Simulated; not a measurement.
AlP in the wurtzite structure, relaxed with r2SCAN: it is hexagonal, P6_3mc (No. 186); a = 3.867 Å, c = 6.352 Å in the conventional setting, 20.56 Å³ an atom. Al has 4 P at 2.37–2.38 Å; P has 4 Al at 2.37–2.38 Å. It was then strained (epitaxial in the xy plane), atoms relaxed again within the symmetry left. Unstrained, HSE06 gives 2.668 eV (Γ → M, 6×6×4 mesh), and the band edges keep their places in every row. The normal direction was relaxed to zero stress. Stress is positive in compression. The calculation is spin-unpolarised, and the structure need not be a phase that has been made.

Axes as in this cell:
```xyz
4
Lattice="3.8666 0.0000 0.0000 -1.9333 3.3485 0.0000 0.0000 0.0000 6.3521" Properties=species:S:1:pos:R:3 pbc="T T T"
Al    0.0000    2.2324    0.0010
Al    1.9333    1.1162    3.1771
P     0.0000    2.2324    2.3810
P     1.9333    1.1162    5.5571
```

```
strain (%)        ε  ΔE_g, HSE06 (eV)  Δσ_xx, r2SCAN (GPa)
      -1.0  -0.0100            +0.022                +2.10
      +1.0  +0.0100            -0.027                -1.99
      +2.0  +0.0200            -0.136                -3.85
      +3.0  +0.0300            -0.254                -5.59
```

(1) Fit ΔE_g = a x + b x² to these rows by least squares, with x = ε.

(2) Fit the change of σ_xx in the same way.

(3) Predict the withheld row at +0.5 % (x = +0.0050).

Answers

(1) The normal equations take Σx² = 1.500e-03, Σx³ = 3.500e-05, Σx⁴ = 9.900e-07, ΣxΔE = -1.083e-02 and Σx²ΔE = -2.835e-04, and give a = -3.07 eV, b = -177.7 eV; the largest residual is 0.022 eV.

(2) Δσ_xx = -204.4 x + (600) x² GPa. The slope, 204 GPa, is the biaxial modulus of the film.

(3) ΔE_g ≈ -3.07 × (+0.0050) + (-177.7) × (+0.0050)² = -0.020 eV, and Δσ_xx ≈ -1.01 GPa. The runs give -0.013 eV and -1.02 GPa, off by +0.007 eV and -0.01 GPa.

Wall time of the runs with 4 atoms in the input: r2SCAN single point (6 runs), 5.9 to 40 s each on 2 to 4 threads; HSE06 single point (6 runs), 26 s to 8.5 min each on 2 to 4 threads, plus one NVIDIA H100 GPU for 2 of the runs. They ran on 2 to 4 threads of various AMD EPYC, Arm Neoverse and Intel Xeon processors (where recorded), plus one NVIDIA H100 GPU for 2 of the runs. Each time covers all that its run computed. Some hosts were shared, and the program was a development build.
